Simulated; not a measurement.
## B4SbN3 (ordering on zincblende): the band gap by level of theory

All numbers come from an electronic-structure code. The cell comes from a prototype generator: it can be a known phase or a hypothetical one. No magnetic order is allowed.

The cell is B4SbN3 as one 8-atom ordering (Cm) on the zincblende lattice (it has left that coordination); cell and atoms were relaxed with r2SCAN. N has 3 B at 1.43–1.48 Å; N has 3 B at 1.47–1.52 Å; N has 4 B at 1.52–1.61 Å; Sb has 3 B at 2.25–2.40 Å and 2 Sb at 2.63 Å; B has 2 N at 1.48 Å and 1 Sb at 2.25 Å; B has 3 N at 1.47–1.52 Å; B has 3 N at 1.43–1.52 Å; B has 2 N at 1.52–1.61 Å and 2 Sb at 2.40 Å.

Space group Cm (No. 8). a = 9.412 Å, b = 2.628 Å, c = 7.552 Å, α = 90.00°, β = 111.59°, γ = 90.00°
```tsv
atom	site	symmetry	x	y	z
N	2a	m	0.4600	0.5000	0.9883
N	2a	m	0.0074	0.5000	0.6351
N	2a	m	0.2546	0.0000	0.7254
Sb	2a	m	0.7630	0.0000	0.2855
B	2a	m	0.0213	0.5000	0.0733
B	2a	m	0.0816	0.0000	0.6561
B	2a	m	0.3275	0.5000	0.8159
B	2a	m	0.8347	0.5000	0.5703
```

Gaps on the r2SCAN cell, each the least over its mesh and the special points:
```csv
level,k mesh,gap (eV),kind,edges,least direct gap (eV)
PBE,10×10×4,none (overlap 2.32),–,–,–
PBE+SOC,10×10×4,none (overlap 2.36),–,–,–
r2SCAN,10×10×4,none (overlap 2.45),–,–,–
```
All runs use a smearing of 0.02 eV.
Wave cutoffs: 420 eV, 500 eV (r2SCAN).
Points off the special ones are mesh points or PBE's searched band edges, reused at the other levels.

With r2SCAN the bands overlap by 2.45 eV (counted from 1, band 21 peaks at k = (0.400, 0.400, 1/4) and band 22 bottoms out at D₂–A (0.24 of the way from D₂)): no gap. PBE+SOC gives no gap: the lowest nominally empty band dips 2.36 eV below the top of the last filled one (its bottom at D₂–A (0.24 of the way from D₂), the top at k = (0.400, 0.400, 1/4)), so the cell is a metal or semimetal at this level.

No level opens a gap, but no hybrid is among them, and semilocal functionals can close a real gap.

Only the levels marked +SOC include spin-orbit coupling.

Coordinates of k points refer to the reciprocal vectors of the primitive cell of the runs.

Cost: 5 timed runs behind this (inputs of 8 atoms) took 9.6 s to 4.5 min of wall time each (median 62 s), on 4 threads of Arm Neoverse V2. For example: PBE band structure, 9.6 s; r2SCAN single point, 17 s; r2SCAN relaxation, 2.3 min; PBE relaxation, 4.5 min. Launch command: `dft run input.yaml --threads 4 --pin off --max-ram 6451MiB --backend cpu --events-out ev --progress --plain --runs-dir out`. This isn't a like-for-like benchmark. The hosts were shared, so the times are rough. The program was a development build.
